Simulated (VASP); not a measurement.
**A VASP 6.6.1 relaxation on SnGe**

INCAR

```
EDIFF = 1E-7
LWAVE = .FALSE.
ISMEAR = -1
LASPH = .TRUE.
NSW = 30
IBRION = 2
NBANDS = 21
ISPIN = 2
PREC = Accurate
LCHARG = .FALSE.
GGA = PE
NELM = 83
EDIFFG = -5E-3
MAGMOM = 1
ENCUT = 600
LREAL = .FALSE.
SIGMA = 0.02
ISIF = 3
```

KPOINTS

```
KPOINTS created by Atomic Simulation Environment
0
Gamma
6 6 6
0 0 0
```

POSCAR

```
Sn Ge
 1.0000000000000000
     0.0000000000000000    2.9854782420000001    2.9854782420000001
     2.9854782420000001    0.0000000000000000    2.9854782420000001
     2.9854782420000001    2.9854782420000001    0.0000000000000000
 Sn  Ge
   1   1
Cartesian
  0.0000000000000000  0.0000000000000000  0.0000000000000000
  1.4927391210000001  1.4927391210000001  1.4927391210000001
```

The recommended PBE PAW datasets give the neutral cell 28 valence electrons.

Command

```
mpirun -np 1 vasp_std
```

Standard output (part)

```
POSCAR found type information on POSCAR SnGe
 POSCAR found :  2 types and       2 ions
|     EEEEEEE  RRRRRR   RRRRRR   OOOOOOO  RRRRRR      ###     ###     ###     |
|     E        R     R  R     R  O     O  R     R     ###     ###     ###     |
|     E        R     R  R     R  O     O  R     R     ###     ###     ###     |
|     EEEEE    RRRRRR   RRRRRR   O     O  RRRRRR       #       #       #      |
|     E        R    R   R    R   O     O  R    R      ###     ###     ###     |
|     EEEEEEE  R     R  R     R  OOOOOOO  R     R     ###     ###     ###     |
|     ERROR: You have set 1 value(s) for MAGMOM; however for                  |
|     spin-polarized calculations (ISPIN=2), MAGMOM has to be a list of       |
|     NIONS values. NIONS=2 in your calculation.                              |
|       ---->  I REFUSE TO CONTINUE WITH THIS SICK JOB ... BYE!!! <----       |
```

VASP stopped before the first electronic step.

Task: Find the fault in these files.

Result: Too few starting moments. VASP stopped before the first electronic step.

Timing: the VASP run behind this (2 atoms in its input) lasted 0.4 s of wall time on one MPI rank of Intel Xeon 6975P-C. The host was shared, so the time is rough.
